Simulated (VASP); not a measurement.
Crystal: GaAs.

```
Ga As
1.0
     3.81014    0.00000    0.00000
     0.00000    3.81014    0.00000
     0.00000    0.00000    2.73891
Ga As
1 1
Cartesian
  1.9051 1.9051 1.3695
  0.0000 0.0000 1.3695
```

The cell was built by a generator and needn't be a form met in nature.

```yaml
Program: VASP 6.6.1
Task: single point
Functional: PBE
Potentials_or_basis: VASP PAW PBE potentials, release 64 (Ga_d, As)
Cutoff: 520 eV
k_mesh: 7 × 7 × 10
Occupations: fermi-dirac, width 0.05 eV
Spin: no spin polarisation
```

On this cell: pressure 0.3 GPa; largest force under 0.003 eV/Å; band gap on the k mesh none (metal or under the smearing width).

The same run follows on a disturbed copy (atoms moved at random, drawn with an rms of 0.05 Å):

```
CELL_PARAMETERS angstrom
3.81014 0.00000 0.00000
0.00000 3.81014 0.00000
0.00000 0.00000 2.73891
ATOMIC_POSITIONS crystal
Ga 0.48963 0.49638 0.49838
As 0.00530 0.00310 0.50357
```

Task: What does the disturbed cell give?

Result: The energy (extrapolated to zero smearing) moves by +3.2 meV/atom; pressure 0.4 GPa; largest force 0.196 eV/Å; band gap on the k mesh none (metal or under the smearing width).

Forces on the atoms (eV/Å):
```
Ga   0.179  0.079  0.009
As  -0.179 -0.079 -0.009
```

Stress tensor (GPa, compression positive):
```
 1.94  0.20 -0.01
 0.20  1.97  0.00
-0.01  0.00 -2.74
```

Time and hardware: of two timed runs behind this (PBE single point; inputs of 2 atoms), the shorter took 16 s of wall time and the longer 48 s, on one MPI rank of Intel Xeon Platinum 8559C (Emerald Rapids). Launch command: `mpirun -np 1 vasp_std > vasp.out`. The hosts were shared with other jobs, which can slow a run.
